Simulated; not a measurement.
# Si40H18 slab: single point

The task, for Si40H18 slab: 2 runs in a chain (single point).

Program: an electronic-structure code. Level of theory: DFT HSE06, scalar-relativistic, plane waves, PAW, and further levels as typed in the inputs. These are calculated values, not measurements.

### Step 1. The starting structure

Symmetry: P1, No. 1, triclinic system. Conventional cell: a = 7.681 Å, b = 15.361 Å, c = 21.451 Å, α = 90.00°, β = 90.00°, γ = 90.00°. Si (site symmetry 1) has 3 Si at 2.37 to 2.45 Å as nearest neighbours. Si (site symmetry 1) has 3 Si at 2.29 to 2.38 Å as nearest neighbours. Si (site symmetry 1) is surrounded by 3 Si at 2.34 to 2.41 Å. Around Si (site symmetry 1) lie 3 Si at 2.32 to 2.34 Å. Si (site symmetry 1) has 1 H at 1.90 Å as nearest neighbours. Si (site symmetry 1) is surrounded by 1 H at 1.93 Å. Around Si (site symmetry 1) lie 3 Si at 2.33 to 2.35 Å. Around Si (site symmetry 1) lie 3 Si at 2.32 to 2.39 Å. Only part of the 58 independent sites is listed.

Structure file:

```
Si H
1.0
     7.68059    0.00000    0.00000
     0.00000   15.36119    0.00000
     0.00000    0.00000   21.45100
Si H
40 18
Direct
  0.07172 0.99447 0.65859
  0.12073 0.23877 0.61487
  0.08309 0.49328 0.65270
  0.12943 0.74662 0.61711
  0.38194 0.00605 0.63337
  0.41877 0.23728 0.64560
  0.37139 0.49785 0.61793
  0.41629 0.74925 0.65162
  0.00354 0.10728 0.58705
  0.01793 0.37542 0.58235
  0.01384 0.61320 0.58497
  0.01129 0.87934 0.58552
  0.48838 0.12474 0.57647
  0.49591 0.36637 0.58763
  0.48837 0.63124 0.58421
  0.48561 0.87283 0.58854
  0.24331 0.12960 0.51333
  0.25724 0.37680 0.51431
  0.25087 0.62813 0.51409
  0.25145 0.87929 0.51663
  0.75333 0.12209 0.52165
  0.75322 0.37288 0.52449
  0.75140 0.62346 0.52503
  0.74765 0.87382 0.52661
  0.24761 0.00285 0.45273
  0.25037 0.25320 0.45149
  0.25030 0.50236 0.45254
  0.25108 0.75476 0.45317
  0.74954 0.99675 0.45771
  0.75165 0.24886 0.45786
  0.74887 0.49890 0.45858
  0.75059 0.74949 0.45905
  0.00000 0.00000 0.39252
  0.00000 0.25000 0.39252
  0.00000 0.50000 0.39252
  0.00000 0.75000 0.39252
  0.50000 0.00000 0.39252
  0.50000 0.25000 0.39252
  0.50000 0.50000 0.39252
  0.50000 0.75000 0.39252
  0.00000 0.92449 0.34963
  0.00000 0.07551 0.34963
  0.00000 0.17449 0.34963
  0.00000 0.32551 0.34963
  0.00000 0.42449 0.34963
  0.00000 0.57551 0.34963
  0.00000 0.67449 0.34963
  0.00000 0.82551 0.34963
  0.50000 0.92449 0.34963
  0.50000 0.07551 0.34963
  0.50000 0.17449 0.34963
  0.50000 0.32551 0.34963
  0.50000 0.42449 0.34963
  0.50000 0.57551 0.34963
  0.50000 0.67449 0.34963
  0.50000 0.82551 0.34963
  0.43547 0.08161 0.70063
  0.43953 0.14200 0.70394
```

### Step 2. Single point: Si40H18 slab, no spin

A dipole layer in the vacuum cancels the field that periodic copies would set up if the slab's two faces differ.

input.yaml

```yaml
crystal:
  lattice:
    - [7.680594, 0.0, 0.0]
    - [0.0, 15.361188, 0.0]
    - [0.0, 0.0, 21.451]
  atoms:
    - { symbol: Si, position: [0.0717204945, -0.0055342074, 0.6585945177] }
    - { symbol: Si, position: [0.1207276416, 0.2387657127, 0.614873246] }
    - { symbol: Si, position: [0.0830871935, 0.4932768221, 0.6527024847] }
    - { symbol: Si, position: [0.1294345203, 0.7466237637, 0.6171112769] }
    - { symbol: Si, position: [0.3819373866, 0.0060548051, 0.6333698662] }
    - { symbol: Si, position: [0.4187728189, 0.2372824289, 0.6456044473] }
    - { symbol: Si, position: [0.3713947124, 0.4978451536, 0.6179333831] }
    - { symbol: Si, position: [0.4162878548, 0.7492457615, 0.6516231411] }
    - { symbol: Si, position: [0.0035442571, 0.1072810905, 0.5870486691] }
    - { symbol: Si, position: [0.0179345504, 0.3754224608, 0.5823466505] }
    - { symbol: Si, position: [0.0138425492, 0.6132048511, 0.5849738474] }
    - { symbol: Si, position: [0.0112874082, 0.8793360904, 0.5855240315] }
    - { symbol: Si, position: [0.4883762896, 0.124739636, 0.5764734977] }
    - { symbol: Si, position: [0.4959060458, 0.3663654139, 0.5876342362] }
    - { symbol: Si, position: [0.4883663946, 0.6312442762, 0.5842140227] }
    - { symbol: Si, position: [0.4856063216, 0.8728254612, 0.5885366183] }
    - { symbol: Si, position: [0.2433072234, 0.1295995466, 0.5133281898] }
    - { symbol: Si, position: [0.2572445569, 0.3767963129, 0.5143110811] }
    - { symbol: Si, position: [0.2508739558, 0.6281266136, 0.5140905319] }
    - { symbol: Si, position: [0.2514546401, 0.8792862245, 0.5166292947] }
    - { symbol: Si, position: [0.7533320991, 0.1220943328, 0.5216512051] }
    - { symbol: Si, position: [0.7532218211, 0.3728822927, 0.5244927509] }
    - { symbol: Si, position: [0.7513986548, 0.6234590059, 0.5250316069] }
    - { symbol: Si, position: [0.7476519394, 0.8738249281, 0.5266142371] }
    - { symbol: Si, position: [0.2476091042, 0.0028496494, 0.4527293832] }
    - { symbol: Si, position: [0.2503655316, 0.2531985156, 0.4514889749] }
    - { symbol: Si, position: [0.2502956152, 0.5023618616, 0.4525447765] }
    - { symbol: Si, position: [0.2510796691, 0.7547580304, 0.4531698755] }
    - { symbol: Si, position: [0.749539033, -0.0032485769, 0.4577120414] }
    - { symbol: Si, position: [0.7516533226, 0.2488552969, 0.4578554846] }
    - { symbol: Si, position: [0.7488669496, 0.4988971556, 0.4585768962] }
    - { symbol: Si, position: [0.7505901236, 0.7494944401, 0.4590511398] }
    - { symbol: Si, position: [0.0, 0.0, 0.3925224931] }
    - { symbol: Si, position: [0.0, 0.25, 0.3925224931] }
    - { symbol: Si, position: [0.0, 0.5, 0.3925224931] }
    - { symbol: Si, position: [0.0, 0.75, 0.3925224931] }
    - { symbol: Si, position: [0.5, 0.0, 0.3925224931] }
    - { symbol: Si, position: [0.5, 0.25, 0.3925224931] }
    - { symbol: Si, position: [0.5, 0.5, 0.3925224931] }
    - { symbol: Si, position: [0.5, 0.75, 0.3925224931] }
    - { symbol: H, position: [0.0, -0.0755149927, 0.3496340497] }
    - { symbol: H, position: [0.0, 0.0755149927, 0.3496340497] }
    - { symbol: H, position: [0.0, 0.1744850073, 0.3496340497] }
    - { symbol: H, position: [0.0, 0.3255149927, 0.3496340497] }
    - { symbol: H, position: [0.0, 0.4244850073, 0.3496340497] }
    - { symbol: H, position: [0.0, 0.5755149927, 0.3496340497] }
    - { symbol: H, position: [0.0, 0.6744850073, 0.3496340497] }
    - { symbol: H, position: [0.0, 0.8255149927, 0.3496340497] }
    - { symbol: H, position: [0.5, -0.0755149927, 0.3496340497] }
    - { symbol: H, position: [0.5, 0.0755149927, 0.3496340497] }
    - { symbol: H, position: [0.5, 0.1744850073, 0.3496340497] }
    - { symbol: H, position: [0.5, 0.3255149927, 0.3496340497] }
    - { symbol: H, position: [0.5, 0.4244850073, 0.3496340497] }
    - { symbol: H, position: [0.5, 0.5755149927, 0.3496340497] }
    - { symbol: H, position: [0.5, 0.6744850073, 0.3496340497] }
    - { symbol: H, position: [0.5, 0.8255149927, 0.3496340497] }
    - { symbol: H, position: [0.4354749125, 0.0816143908, 0.7006279894] }
    - { symbol: H, position: [0.4395304582, 0.1419952025, 0.7039411682] }
scf:
  occupations: { method: gaussian, width: 0.05 }
output: {}
hamiltonian:
  xc: hse06
kpoints:
  mp_grid: { grid: [2, 1, 1] }
efield:
  axis: 3
  dipole_correction: true
```

Started as:

```console
$ dft run input.yaml --threads 8 --pin off --max-ram 24576MiB --backend cpu --events-out ev --progress --plain --runs-dir out
```

Output, cut to the lines that bear on the results:

```text
Warning: RAYON_NUM_THREADS=8 ignored (pool sized by the plan → 8); use --threads N
[...]
Pseudopotentials: kind: paw
Pseudopotential: Si, paw, valence charge 4, recommended cutoff 420 eV (normal), Si.paw
Pseudopotential: H, paw, valence charge 1, recommended cutoff 420 eV (normal), H.paw
Functional definition: HSE06
[...]
Crystal: 58 atoms, lattice volume = 2530.854 Å³
Basis set: ecut = 420 eV, 49425 PW (Γ)
Bands: 147, of which v1, the nominal top of the filled ones, is band 89 counted from 1 (88 counted from 0)
Symmetry: 1 space group operations
Space group: P1 (ITA 1), of the structure as read, at distance tolerance 1.4e-4 Å
k-points: 2
[...]
SCF iter   1: F=—  HF=-25703.301108 eV  |F-HF|=—  |Δ(HF+E_count)|=         —  Δρ=2.67e-3  dr2=7.85e-1  ethr=1.77e-3  p=-0.334 e·Å  D=-2.39e-2 V/Å  ΔV_dip=0.51 eV  dr2_dipole=1.24e-1  V_vac-E_F(+/−)=4.87/4.36 eV  ⟨swp⟩=15.0  Hψ=1864  notcnv=0
[...]
SCF 1 stopped early in 10 iterations: F = -25703.211574 eV  dr2 = 4.76e-6
[...]
Frozen-core exchange: fock
[...]
SCF 2 stopped early in 9 iterations: F = -25722.049319 eV  dr2 = 3.85e-5
hybrid outer 1: dexx = +8.603e-2 eV, tail = 6.05e-5 eV
[...]
Frozen-core exchange: fock
[...]
SCF iter   8: F=-25722.048439 eV  HF=-25722.048439 eV  |F-HF|=6.65e-9  |Δ(HF+E_count)|=   1.42e-8  Δρ=4.47e-7  dr2=9.46e-9  ethr=2.40e-11  p=-0.163 e·Å  D=-1.17e-2 V/Å  ΔV_dip=0.25 eV  dr2_dipole=1.78e-12  V_vac-E_F(+/−)=4.98/4.73 eV  ⟨swp⟩=3.5  Hψ=513  notcnv=0  defer=3
[...]
hybrid outer 2: dexx = +3.726e-6 eV, tail = 1.98e-8 eV, Δε = 8.20e-4 eV (about 2.14e-5 eV left of the loop's levels)
hybrid SCF converged: 2 outer / 17 inner (+10 warm-up), last move |dexx| = 3.73e-6 eV, tail = 1.98e-8 eV
Stability not checked: this state was not tested for a lower state beside it, because the functional holds exact exchange (a hybrid, or Hartree-Fock), whose exchange loop this test does not read (fock_operator; see scf.lower_state_search)
Free energy (F): -25722.048439 eV
Frozen-core exchange: fock
[...]
E sigma→0 (E₀):  -25722.048439 eV
Fermi energy:    -1.240078 eV
Dipole field:    D = -0.011657 V/Å  (p = -0.163032 e·Å, saw-weighted, corrected)
Work function:   Φ+ = 4.9840 eV   Φ− = 4.7338 eV
Levels:          The Fermi level and band energies are counted from a zero that moves with the ramp; work functions are not
[...]
--- Band table (eV) ---
[...]
  guard bands above this table: 57 of the run's 147 bands. The solve was not asked for them (output.publish_guard_bands: true or output.eigenvalues: true publishes all)
```

Run time: 2.8 min. Hardware: 8 threads of Intel Xeon Platinum 8488C (Sapphire Rapids), shared host; peak memory 6.7 GiB.

### Step 3. Single point: PBE

input.yaml, as its differences from that of step 2:

```diff
@@ -68,3 +68,3 @@
 hamiltonian:
-  xc: hse06
+  xc: pbe
 kpoints:
```

Started as:

```console
$ dft run input.yaml --threads 8 --pin off --max-ram 24576MiB --backend cpu --events-out ev --progress --plain --runs-dir out
```

Output, cut to the lines that bear on the results:

```text
Warning: RAYON_NUM_THREADS=8 ignored (pool sized by the plan → 8); use --threads N
[...]
[... 3 set-up lines as earlier in the session ...]
Functional definition: PBE
[...]
Crystal: 58 atoms, lattice volume = 2530.854 Å³
Basis set: ecut = 420 eV, 49425 PW (Γ)
Bands: 147, of which v1, the nominal top of the filled ones, is band 89 counted from 1 (88 counted from 0)
[... 2 set-up lines as earlier in the session ...]
k-points: 2
[...]
SCF iter   1: F=—  HF=-25703.445460 eV  |F-HF|=—  |Δ(HF+E_count)|=         —  Δρ=2.66e-3  dr2=7.87e-1  ethr=1.77e-3  p=-0.334 e·Å  D=-2.39e-2 V/Å  ΔV_dip=0.51 eV  dr2_dipole=1.22e-1  V_vac-E_F(+/−)=4.89/4.37 eV  ⟨swp⟩=7.5  Hψ=1620  notcnv=0  defer=67
[...]
SCF iter  11: F=-25703.348150 eV  HF=-25703.348150 eV  |F-HF|=5.94e-9  |Δ(HF+E_count)|=   2.42e-7  Δρ=7.84e-7  dr2=2.71e-8  ethr=5.62e-11  p=-0.138 e·Å  D=-9.86e-3 V/Å  ΔV_dip=0.21 eV  dr2_dipole=3.05e-13  V_vac-E_F(+/−)=4.87/4.65 eV  ⟨swp⟩=21.0  Hψ=2109  notcnv=0
[...]
SCF converged after 11 iterations
Free energy (F): -25703.348150 eV
[...]
E sigma→0 (E₀):  -25703.348150 eV
Fermi energy:    -1.160310 eV
Dipole field:    D = -0.009860 V/Å  (p = -0.137903 e·Å, saw-weighted, corrected)
Work function:   Φ+ = 4.8662 eV   Φ− = 4.6546 eV
Levels:          The Fermi level and band energies are counted from a zero that moves with the ramp; work functions are not
[...]
--- Band table (eV) ---
[...]
```

Wall time 7.6 s (8 threads of Intel Xeon Platinum 8488C (Sapphire Rapids), shared host); peak memory 4.2 GiB.

### Step 4. The runs side by side

```
step  level  energy (eV)  gap on the mesh (eV)     time
   2  HSE06   -25722.048                  0.92  2.8 min
   3    PBE   -25703.348                  0.42    7.6 s
```

Totals of different systems or levels have different zeros; only balanced differences at one level mean anything.

In words: The rows set the runs side by side; convergence of the settings was not tested in this session.
